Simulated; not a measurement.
The guess for LiGe₄N₃ was proposed by analogy with related compounds (P-3m1, No. 164). Its size is a guess.

```
Li Ge N
1.0
     3.20000    0.00000    0.00000
    -1.60000    2.77128    0.00000
     0.00000    0.00000   12.80000
Li Ge N
1 4 3
Direct
  0.00000 0.00000 0.00000
  0.66667 0.33333 0.17000
  0.33333 0.66667 0.83000
  0.66667 0.33333 0.60000
  0.33333 0.66667 0.40000
  0.33333 0.66667 0.09000
  0.66667 0.33333 0.91000
  0.00000 0.00000 0.50000
```

Theory: DFT PBE, scalar-relativistic, plane waves, PAW. Cutoff 420 eV, Gaussian smearing, Γ-centred meshes. Cell and atoms relax first on a coarse mesh, the cell is then made exact in the group found at 0.06 to 0.08 Å, and last on a converged mesh; the steps can't lower the symmetry of their start. No spin polarisation.

A guess keeps its type if space group and coordination stay and the shape of the cell changes little (axis ratios within about 15 %, angles within 6°); the volume may change.

Question: Does this structure survive the relaxation?

Answer: It keeps its type. The symmetry stays P-3m1 (No. 164). The volume per atom shrinks by 6.4 %, from 14.2 to 13.3 Å³. The shortest distance goes from 2.11 Å (Ge–N) to 2.00 Å (Ge–N). The ratio c/a of the conventional cell changes by a factor of 1.06. Counting neighbours within 15 % of an atom's shortest distance, the start has Ge 3, Li 6, N 6 and the end Ge 3, Li 6, N 6.

Formation energies are uncorrected and refer to the elements' standard structures at the same level (N₂ as a molecule).

Question: At what energy does it end?

Answer: +0.18 eV/atom. The separate elements lie lower, so it is unstable against them.

The last run used a 12×12×4 mesh (in the run's order of axes) for its 8-atom cell and Gaussian smearing of 0.10 eV. No dispersion correction is applied, so the spacing and binding between layers, chains or molecules are poorly described. Symmetry constrained the relaxation, so the result can be a saddle point. Another cell of the same search, in Pm, lies 74 meV/atom lower, so this cell isn't the stable form at this level.

Timing: 3 of the runs behind this (PBE cell relaxation; inputs of 8 atoms) took 13 s to 3 min of wall time each, on one thread of Intel Xeon at 2.7 GHz. Launch command: `dft run input.yaml --threads 1 --pin off --max-ram 2560MiB --backend cpu --events-out ev --progress --plain --runs-dir out`. The hosts were shared, and the program was a development build.
